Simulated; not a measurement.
# What a trial cell of ZnOs2 relaxes into

Computed with an electronic-structure code, DFT PBE, scalar-relativistic, plane waves, PAW. Cutoff 420 eV, Γ-centred k mesh, Gaussian smearing, no spin polarisation in the final step.

ZnOs2 was placed on the AlB2 structure type (P6/mmm, No. 191), with Zn in place of Al, Os in place of B, at a guessed volume.

```yaml
crystal:
  lattice:
    - [3.44292, 0.00000, 0.00000]
    - [-1.72146, 2.98165, 0.00000]
    - [0.00000, 0.00000, 3.71744]
  atoms:
    - { symbol: Zn, position: [0.00000, 0.00000, 0.00000] }
    - { symbol: Os, position: [0.33333, 0.66667, 0.50000] }
    - { symbol: Os, position: [0.66667, 0.33333, 0.50000] }
```

Cell and atoms relax at zero pressure; the relaxation can't lower the symmetry of the start. After a coarse first stage the cell is made exact in the group found at 0.06 Å.

The zero of energy is the elements' standard structures at the same level; no fitted shifts are applied.

**Question.** What does it relax into?

**Answer.** It keeps P6/mmm (No. 191), but not the shape of the type it started on. Conventional cell: a = 4.367 Å, c = 2.695 Å. Zn has 2 Zn at 2.69 Å and 12 Os at 2.86 Å; Os has 3 Os at 2.52 Å, 2 Os at 2.69 Å and 6 Zn at 2.86 Å.

Space group P6/mmm (No. 191). a = 4.367 Å, b = 4.367 Å, c = 2.695 Å, α = 90.00°, β = 90.00°, γ = 120.00°
```csv
atom,site,symmetry,x,y,z
Zn,1a,6/mmm,0.0000,0.0000,0.0000
Os,2d,-6m2,0.3333,0.6667,0.5000
```

**Question.** What are its volume, energy, density and gap?

**Answer.** The volume per atom is 14.84 Å³, the density is 16.63 g/cm³ and the energy over the elements is 0.48 eV/atom. The gap on the 12×12×18 mesh is 0 eV (a metal).

The final run used a 12×12×18 mesh on its 3-atom cell and 0.10 eV smearing. The k mesh leaves about 4 meV/atom of noise in metals. Spin–orbit coupling is left out. A later test with randomly moved atoms came back to it. The steps took roughly 50 core-seconds in all.

Cost: 5 runs of about 3.6 core-minutes in all, on Intel Xeon 6975P-C (Granite Rapids) (shared hosts).